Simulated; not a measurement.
The system is SnS.

```xyz
2
Lattice="3.6632 0.0000 0.0000 0.0000 3.6632 0.0000 0.0000 0.0000 3.6632" Properties=species:S:1:pos:R:3 pbc="T T T"
Sn    0.0000    0.0000    0.0000
S     1.8316    1.8316    1.8316
```

The cell was built by a generator and needn't be a form met in nature.

```yaml
Program: an electronic-structure code
Task: relaxation of cell and atoms
Functional: PBE
Potentials_or_basis: built-in PAW
Cutoff: "420 eV (not typed: the program's choice for these potentials)"
k_mesh: 7 × 7 × 7
Occupations: fermi-dirac, width 0.05 eV
Spin: no spin polarisation
```

At the start: volume 24.58 Å³/atom.

Problem. How do energy, volume and symmetry change on relaxing?

Solution. It ends after 5 steps and the volume is 22.44 Å³/atom (-8.7 %); space group Pm-3m (No. 221, to 0.05 Å).

Step by step:
```tsv
step	energy change (eV)	largest force (eV/Å)	volume (Å³)
1	0.0000	0.0000	49.16
2	-0.0653	0.0000	44.20
3	-0.0671	0.0000	44.98
4	-0.0672	0.0000	44.87
5	-0.0666	0.0000	44.87
```

Final structure:
```yaml
crystal:
  lattice:
    - [3.55355, 0.00000, 0.00000]
    - [0.00000, 3.55355, 0.00000]
    - [0.00000, 0.00000, 3.55355]
  atoms:
    - { symbol: Sn, position: [0.00000, 0.00000, 0.00000] }
    - { symbol: S, position: [0.50000, 0.50000, 0.50000] }
```

Caveat: the plane-wave basis is chosen anew once the cell has moved, so the energies of steps on either side of that aren't comparable.

Run time: the PBE cell relaxation behind this (2 atoms in its input) needed 3.4 s (wall time) on 2 threads of Arm Neoverse V1, with a peak memory of 0.3 GiB. Launch command: `dft run input.yaml --threads 2 --pin off --max-ram 5632MiB --backend cpu --events-out ev --progress --plain --runs-dir out`. The host was shared with other jobs. The program was a development build.
